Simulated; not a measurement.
Geometry optimisation: input, command and trajectory.

```yaml
crystal:
  lattice:
    - [3.3331701486, 0.0, 0.0]
    - [-1.6665850743, 2.8866100239, 0.0]
    - [0.0, 0.0, 5.3585517153]
  atoms:
    - { symbol: Ag, position: [0.0, 0.0, 0.25] }
    - { symbol: Ag, position: [0.0, 0.0, 0.75] }
    - { symbol: B, position: [0.3333333333, 0.6666666667, 0.45] }
    - { symbol: B, position: [0.6666666667, 0.3333333333, 0.95] }
    - { symbol: B, position: [0.3333333333, 0.6666666667, 0.05] }
    - { symbol: B, position: [0.6666666667, 0.3333333333, 0.55] }
basis:
  ecutwfc: 420
kpoints:
  mp_grid: { grid: [6, 6, 4] }
hamiltonian:
  xc: pbe
scf:
  occupations: { method: gaussian, width: 0.1 }
  lower_state_search: "off"
output:
  forces: true
  stress: true
  eigenvalues: true
relax:
  adjacent_minimum: "off"
  f_tol: 0.04
  max_steps: 70
  cell: { stress_tol: 0.4 }
```

```bash
dft run input.yaml --threads 1 --pin off --max-ram 2560MiB --backend cpu --events-out ev --progress --plain --runs-dir out
```

Theory: DFT PBE, scalar-relativistic, plane waves, PAW.

Of 17 frames 10 are shown, positions in Å and forces in eV/Å; the SCF threshold varies from step to step. Steps run on the plane waves of an earlier cell, with a Pulay correction in the pressure. The basis is chosen afresh for the last frame, the zero of the energies, and at times for earlier ones too; energy and pressure step there, also at an unchanged geometry. Here that happened at steps 10 (-89 meV/atom, 9.1 GPa), 15 (-2 meV/atom, 0.1 GPa); the frames before carry an error of that size.

```xyz
6
Lattice="3.3332 0.0000 0.0000 -1.6666 2.8866 0.0000 0.0000 0.0000 5.3586" Properties=species:S:1:pos:R:3:forces:R:3 pbc="T T T" step=1 free_energy_over_end_meV_per_atom=1078.86 pressure_GPa=51.06
Ag    0.0000    0.0000    1.3396    0.0000    0.0000    0.0000
Ag    0.0000    0.0000    4.0189    0.0000    0.0000    0.0000
B     0.0000    1.9244    2.4113    0.0000    0.0000    1.2302
B     1.6666    0.9622    5.0906    0.0000    0.0000    1.2302
B     0.0000    1.9244    0.2679    0.0000    0.0000   -1.2302
B     1.6666    0.9622    2.9472    0.0000    0.0000   -1.2302
6
Lattice="3.4370 0.0000 0.0000 -1.7185 2.9766 0.0000 0.0000 0.0000 5.8846" Properties=species:S:1:pos:R:3:forces:R:3 pbc="T T T" step=3 free_energy_over_end_meV_per_atom=738.11 pressure_GPa=6.40
Ag    0.0000    0.0000    1.4712    0.0000    0.0000    0.0000
Ag    0.0000    0.0000    4.4135    0.0000    0.0000    0.0000
B     0.0000    1.9844    2.7070    0.0000    0.0000    1.4926
B     1.7185    0.9922    5.6493    0.0000    0.0000    1.4926
B     0.0000    1.9844    0.2353    0.0000    0.0000   -1.4926
B     1.7185    0.9922    3.1777    0.0000    0.0000   -1.4926
6
Lattice="3.3841 0.0000 0.0000 -1.6920 2.9307 0.0000 0.0000 0.0000 6.4157" Properties=species:S:1:pos:R:3:forces:R:3 pbc="T T T" step=5 free_energy_over_end_meV_per_atom=411.39 pressure_GPa=-7.20
Ag    0.0000    0.0000    1.6039    0.0000    0.0000    0.0000
Ag    0.0000    0.0000    4.8117    0.0000    0.0000    0.0000
B     0.0000    1.9538    3.1512    0.0000    0.0000    0.7252
B     1.6920    0.9769    6.3590    0.0000    0.0000    0.7252
B     0.0000    1.9538    0.0566    0.0000    0.0000   -0.7252
B     1.6920    0.9769    3.2645    0.0000    0.0000   -0.7252
6
Lattice="3.2873 0.0000 0.0000 -1.6437 2.8469 0.0000 0.0000 0.0000 6.6791" Properties=species:S:1:pos:R:3:forces:R:3 pbc="T T T" step=6 free_energy_over_end_meV_per_atom=290.95 pressure_GPa=-5.33
Ag    0.0000    0.0000    1.6698    0.0000    0.0000    0.0000
Ag    0.0000    0.0000    5.0094    0.0000    0.0000    0.0000
B     0.0000    1.8979    3.3366    0.0000    0.0000    0.0402
B     1.6437    0.9490    6.6762    0.0000    0.0000    0.0402
B     0.0000    1.8979    0.0030    0.0000    0.0000   -0.0402
B     1.6437    0.9490    3.3425    0.0000    0.0000   -0.0402
6
Lattice="3.1095 0.0000 0.0000 -1.5548 2.6929 0.0000 0.0000 0.0000 7.1666" Properties=species:S:1:pos:R:3:forces:R:3 pbc="T T T" step=8 free_energy_over_end_meV_per_atom=191.22 pressure_GPa=-1.44
Ag    0.0000    0.0000    1.7917    0.0000    0.0000    0.0000
Ag    0.0000    0.0000    5.3750    0.0000    0.0000    0.0000
B     0.0000    1.7953    3.5833    0.0000    0.0000   -0.0002
B     1.5548    0.8976    7.1666    0.0000    0.0000   -0.0002
B     0.0000    1.7953    0.0000    0.0000    0.0000    0.0002
B     1.5548    0.8976    3.5833    0.0000    0.0000    0.0002
6
Lattice="3.0904 0.0000 0.0000 -1.5452 2.6764 0.0000 0.0000 0.0000 7.1922" Properties=species:S:1:pos:R:3:forces:R:3 pbc="T T T" step=10 free_energy_over_end_meV_per_atom=101.54 pressure_GPa=9.24
Ag    0.0000    0.0000    1.7981    0.0000    0.0000    0.0000
Ag    0.0000    0.0000    5.3942    0.0000    0.0000    0.0000
B     0.0000    1.7843    3.5961    0.0000    0.0000    0.0000
B     1.5452    0.8921    7.1922    0.0000    0.0000    0.0000
B     0.0000    1.7843    0.0000    0.0000    0.0000    0.0000
B     1.5452    0.8921    3.5961    0.0000    0.0000    0.0000
6
Lattice="3.0287 0.0000 0.0000 -1.5144 2.6230 0.0000 0.0000 0.0000 7.7281" Properties=species:S:1:pos:R:3:forces:R:3 pbc="T T T" step=12 free_energy_over_end_meV_per_atom=19.52 pressure_GPa=5.85
Ag    0.0000    0.0000    1.9320    0.0000    0.0000    0.0000
Ag    0.0000    0.0000    5.7961    0.0000    0.0000    0.0000
B     0.0000    1.7486    3.8640    0.0000    0.0000    0.0003
B     1.5144    0.8743    7.7281    0.0000    0.0000    0.0003
B     0.0000    1.7486    0.0000    0.0000    0.0000   -0.0003
B     1.5144    0.8743    3.8641    0.0000    0.0000   -0.0003
6
Lattice="3.0287 0.0000 0.0000 -1.5143 2.6229 0.0000 0.0000 0.0000 7.9896" Properties=species:S:1:pos:R:3:forces:R:3 pbc="T T T" step=13 free_energy_over_end_meV_per_atom=3.82 pressure_GPa=1.27
Ag    0.0000    0.0000    1.9974    0.0000    0.0000    0.0000
Ag    0.0000    0.0000    5.9922    0.0000    0.0000    0.0000
B     0.0000    1.7486    3.9947    0.0000    0.0000    0.0013
B     1.5143    0.8743    7.9895    0.0000    0.0000    0.0013
B     0.0000    1.7486    0.0001    0.0000    0.0000   -0.0013
B     1.5143    0.8743    3.9949    0.0000    0.0000   -0.0013
6
Lattice="3.0234 0.0000 0.0000 -1.5117 2.6184 0.0000 0.0000 0.0000 8.0962" Properties=species:S:1:pos:R:3:forces:R:3 pbc="T T T" step=15 free_energy_over_end_meV_per_atom=0.12 pressure_GPa=0.42
Ag    0.0000    0.0000    2.0240    0.0000    0.0000    0.0000
Ag    0.0000    0.0000    6.0721    0.0000    0.0000    0.0000
B     0.0000    1.7456    4.0481    0.0000    0.0000    0.0005
B     1.5117    0.8728    8.0962    0.0000    0.0000    0.0005
B     0.0000    1.7456    0.0000    0.0000    0.0000   -0.0005
B     1.5117    0.8728    4.0481    0.0000    0.0000   -0.0005
6
Lattice="3.0234 0.0000 0.0000 -1.5117 2.6183 0.0000 0.0000 0.0000 8.1271" Properties=species:S:1:pos:R:3:forces:R:3 pbc="T T T" step=17 free_energy_over_end_meV_per_atom=0.00 pressure_GPa=0.00
Ag    0.0000    0.0000    2.0318    0.0000    0.0000    0.0000
Ag    0.0000    0.0000    6.0953    0.0000    0.0000    0.0000
B     0.0000    1.7455    4.0636    0.0000    0.0000    0.0000
B     1.5117    0.8728    8.1271    0.0000    0.0000    0.0000
B     0.0000    1.7455    0.0000    0.0000    0.0000    0.0000
B     1.5117    0.8728    4.0636    0.0000    0.0000    0.0000
```

The start puts this composition into another compound's structure type, which needn't suit it. At the end the space group is P6/mmm (tolerance 0.05 Å).

The run took 25 s on 1 thread of INTEL(R) XEON(R) PLATINUM 8581C CPU @ 2.10GHz (Emerald Rapids), with other jobs on the host, peak memory 0.4 GiB.

The k mesh is coarse.